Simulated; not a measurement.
A plane-wave run on KOsAu

Input file of the program:

```yaml
crystal:
  lattice:
    - [4.524913, 0.0, 0.0]
    - [-2.262457, 3.918692, 0.0]
    - [0.0, 0.0, 7.475186]
  atoms:
    - { symbol: K, position: [0.3333, 0.6667, 0.48] }
    - { symbol: K, position: [0.6666, 0.3333, 0.98] }
    - { symbol: Au, position: [0.3333, 0.6667, 0.046] }
    - { symbol: Au, position: [0.6666, 0.3333, 0.546] }
    - { symbol: Os, position: [0.0, 0.0, 0.0] }
    - { symbol: Os, position: [0.0, 0.0, 0.5] }
  symmetry: { tolerance: 0.0003 }
kpoints:
  mp_grid: { grid: [9, 9, 5], shift: [0, 0, 0] }
  band_path:
    path:
      - [0.0, 0.0, 0.0]
      - [0.49999989, 1.5e-07, 0.0]
      - [0.33333326, 0.33333356, 0.0]
      - [0.0, 0.0, 0.0]
      - [0.0, 0.0, 0.5]
      - [0.49999989, 1.5e-07, 0.5]
      - [0.33333326, 0.33333356, 0.5]
      - [0.0, 0.0, 0.5]
    npoints: 7
magnetization:
  noncollinear: true
  spin_orbit: true
scf:
  occupations: { method: fermi_dirac }
  lower_state_search: "off"
  max_iter: 200
hamiltonian:
  pseudopotentials: { kind: paw_fr }
  xc: r2scan
basis:
  ecutwfc: 500
  fft_grid_basis: typed
output:
  forces: true
  stress: true
  eigenvalues: true
  bader: true
  populations: true
  elf: true
  write_potential: true
  volumetric_format: npy
  dos:
    e_range: [-12, 8]
    de: 0.05
    projected: { site_lists: { Au: [Au], K: [K], Os: [Os] } }
    method: { smearing: { sigma: 0.1, scheme: gaussian } }
checkpoint:
  read: saved_state
```

The run starts from an earlier solution of this cell. The state carries no moments; the state need not be the lowest.

Excerpt of what it printed:

```
Warning: the atoms were moved onto the symmetric positions of the space group found under crystal.symmetry.tolerance 3.0e-4 (fractional; no operation is sought that the atoms, as they stand in a round, miss by more than twice it, and no atom is moved by as much as it), and the run uses the moved positions.
Pseudopotentials: kind: paw_fr
Pseudopotential: K, paw_fr, valence charge 9, recommended cutoff 500 eV (meta_gga), K.paw#standard-fr
Pseudopotential: Au, paw_fr, valence charge 19, recommended cutoff 500 eV (meta_gga), Au.paw#standard-fr
Pseudopotential: Os, paw_fr, valence charge 16, recommended cutoff 500 eV (meta_gga), Os.paw#standard-fr
Functional definition: r2SCAN
  exchange = r2scan_x(k0 = k0, k1 = k1, a1 = a1)
  correlation = r2scan_c
Crystal: 6 atoms, lattice volume = 132.548 Å³
Basis set: ecut = 500 eV, 3369 PW (Γ), exchange–correlation on 144×144×240 points (64 copies of the dense FFT grid, shifted against one another)
Bands: 106, of which v1, the nominal top of the filled ones, is band 88 counted from 1 (87 counted from 0)
Symmetry: 12 space group operations + 12 with time reversal
Magnetic group: BNS 186.204 (UNI 1434), of the structure as read, at distance tolerance 1.5e-3 Å
k-points: 36 of 405 (time reversal used)
Initial density: read from a saved state, or passed on in memory by an earlier SCF of this step, an earlier step, the calling program or the single point that the run made first
Functional: x = r2scan, c = r2scan; τ floored in thin density (d = 2e-4 eV/Å³)
SCF iter   1: F=-52092.6858 eV  Δρ=2.61e-3  dr2=4.23e-3  dr2_τ=6.05e-3  dr2_m=0.00e0 (ungated)  |M|=0.00e0 ∫|m|=0.00e0 μB
SCF iter   2: F=-52092.6927 eV  Δρ=1.92e-3  dr2=2.01e-3  dr2_τ=2.38e-4  dr2_m=0.00e0 (ungated)  |M|=0.00e0 ∫|m|=0.00e0 μB  defer=6
SCF iter   3: F=-52092.6937 eV  Δρ=5.49e-4  dr2=1.38e-4  dr2_τ=3.13e-5  dr2_m=0.00e0 (ungated)  |M|=0.00e0 ∫|m|=0.00e0 μB  defer=6
SCF iter   4: F=-52092.6936 eV  Δρ=2.36e-4  dr2=5.39e-5  dr2_τ=2.86e-6  dr2_m=0.00e0 (ungated)  |M|=0.00e0 ∫|m|=0.00e0 μB  defer=6
SCF iter   5: F=-52092.6936 eV  Δρ=6.87e-5  dr2=7.50e-6  dr2_τ=1.73e-7  dr2_m=0.00e0 (ungated)  |M|=0.00e0 ∫|m|=0.00e0 μB  defer=6
SCF iter   6: F=-52092.6936 eV  Δρ=1.84e-5  dr2=6.06e-7  dr2_τ=1.84e-8  dr2_m=0.00e0 (ungated)  |M|=0.00e0 ∫|m|=0.00e0 μB  defer=6
SCF iter   7: F=-52092.6936 eV  Δρ=8.85e-6  dr2=1.25e-7  dr2_τ=4.23e-9  dr2_m=0.00e0 (ungated)  |M|=0.00e0 ∫|m|=0.00e0 μB  defer=6
SCF iter   8: F=-52092.6936 eV  Δρ=4.14e-6  dr2=4.23e-8  dr2_τ=9.51e-10  dr2_m=0.00e0 (ungated)  |M|=0.00e0 ∫|m|=0.00e0 μB
Magnetization: |M| = 0.0000 μB,  M = (+0.0000, +0.0000, +0.0000) μB
Absolute magnetization: 0.0000 μB (∫|m|)
  site 0: m = (+0.0000, +0.0000, +0.0000) μB, |m| = 0.0000 μB  (R = 1.08 Å)
  site 1: m = (+0.0000, +0.0000, +0.0000) μB, |m| = 0.0000 μB  (R = 1.08 Å)
  site 2: m = (+0.0000, +0.0000, +0.0000) μB, |m| = 0.0000 μB  (R = 1.09 Å)
  site 3: m = (+0.0000, +0.0000, +0.0000) μB, |m| = 0.0000 μB  (R = 1.09 Å)
  site 4: m = (+0.0000, +0.0000, +0.0000) μB, |m| = 0.0000 μB  (R = 1.08 Å)
  site 5: m = (+0.0000, +0.0000, +0.0000) μB, |m| = 0.0000 μB  (R = 1.08 Å)
Free energy (F): -52092.6936 eV
Harris-Foulkes:  -52092.6936 eV  (|F-HF|=1.03e-8)
Internal energy: -52092.3941 eV  (E = F + TS)
E sigma→0 (E₀):  -52092.5438 eV
Entropy (-TS):   -0.2996 eV (-49.928 meV/atom)
Fermi energy:    12.2190 eV
--- Stress (GPa, compression-positive) ---
       28.1802       0.0000       0.0000
        0.0000      28.1802       0.0000
        0.0000       0.0000      -8.7191
  P = ⅓ Tr σ = 15.8805 GPa (158.805 kbar)
--- Löwdin populations: 6 sites ---
  site symbol       q [e]
     0      K      8.4667
     1      K      8.4667
     2     Au     18.7862
     3     Au     18.7862
     4     Os     16.3049
     5     Os     16.3049
  spilling = 0.0101 (of n_electrons = 88.0000)
--- Bader charges: 6 sites ---
  site symbol  charge [e]  shift [e]  m_x [muB]  m_y [muB]  m_z [muB]
     0      K      0.5865     0.0005     0.0000     0.0000     0.0000
     1      K      0.5865     0.0005     0.0000     0.0000     0.0000
     2     Au     -0.4807     0.0004     0.0000     0.0000     0.0000
     3     Au     -0.4807     0.0004     0.0000     0.0000     0.0000
     4     Os     -0.1059     0.0010     0.0000     0.0000     0.0000
     5     Os     -0.1059     0.0010     0.0000     0.0000     0.0000
```

Origin: a known structure type with other elements, at an estimated volume, so it need not be a known compound. Caveats: atoms or cell far from equilibrium.

Timing: the run behind this (6 atoms in its input) took 4.3 min (wall time) on 2 threads (processor not recorded). The program was a development build.
